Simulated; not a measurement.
# SrNi2Ge2: the cost of one run

Program: an electronic-structure code. Level of theory: DFT PBE, scalar-relativistic, plane waves, PAW. These are calculated values, not measurements.

### 1 Starting point

Symmetry: I4/mmm, No. 139, tetragonal system. The conventional cell has a = 4.155 Å, b = 4.155 Å, c = 10.328 Å, α = 90.00°, β = 90.00°, γ = 90.00°. Around Sr (site symmetry 4/mmm) lie 10 Ge at 3.29 to 3.69 Å and 8 Ni at 3.31 Å. Ni (site symmetry -4m2) has 4 Ge at 2.35 Å in its first shell of neighbours. Around Ge (site symmetry 4mm) lie 4 Ni at 2.35 Å.

Coordinates:

```cif
data_structure
_symmetry_space_group_name_H-M 'P 1'
_symmetry_Int_Tables_number 1
_cell_length_a 5.9415
_cell_length_b 5.9415
_cell_length_c 5.9415
_cell_angle_alpha 139.065
_cell_angle_beta 139.065
_cell_angle_gamma 59.276
_cell_volume 89.16
loop_
_atom_site_label
_atom_site_type_symbol
_atom_site_fract_x
_atom_site_fract_y
_atom_site_fract_z
_atom_site_occupancy
Sr1 Sr 0.00000 0.00000 0.00000 1
Ni1 Ni 0.25000 0.75000 0.50000 1
Ni2 Ni 0.75000 0.25000 0.50000 1
Ge1 Ge 0.64300 0.64300 0.00000 1
Ge2 Ge 0.35700 0.35700 0.00000 1
```

(A quick probe on a coarse mesh, which set the mesh and smearing, is not shown.)

### 3 The relaxation

Contents of input.yaml:

```yaml
crystal:
  lattice:
    - [-2.0776123641, 2.0776123641, 5.1642052499]
    - [2.0776123641, -2.0776123641, 5.1642052499]
    - [2.0776123641, 2.0776123641, -5.1642052499]
  atoms:
    - { symbol: Sr, position: [0.0, 0.0, 0.0] }
    - { symbol: Ni, position: [0.25, 0.75, 0.5] }
    - { symbol: Ni, position: [0.75, 0.25, 0.5] }
    - { symbol: Ge, position: [0.64300362, 0.64300362, 0.0] }
    - { symbol: Ge, position: [0.35699638, 0.35699638, 0.0] }
basis:
  ecutwfc: 420
kpoints:
  mp_grid: { grid: [12, 12, 12] }
hamiltonian:
  xc: pbe
scf:
  occupations: { method: gaussian, width: 0.1 }
output:
  forces: true
  stress: true
  eigenvalues: true
relax:
  adjacent_minimum: "off"
  f_tol: 0.01
  max_steps: 80
  cell: { stress_tol: 0.05 }
```

The run is started by

```
$ dft run input.yaml --threads 1 --pin off --max-ram 2560MiB --backend cpu --events-out ev --progress --plain --runs-dir out
```

Q: Estimate wall time and peak memory on 1 thread of Arm Neoverse V1, shared host.

About 4.1 min, with a peak of 0.71 GiB.
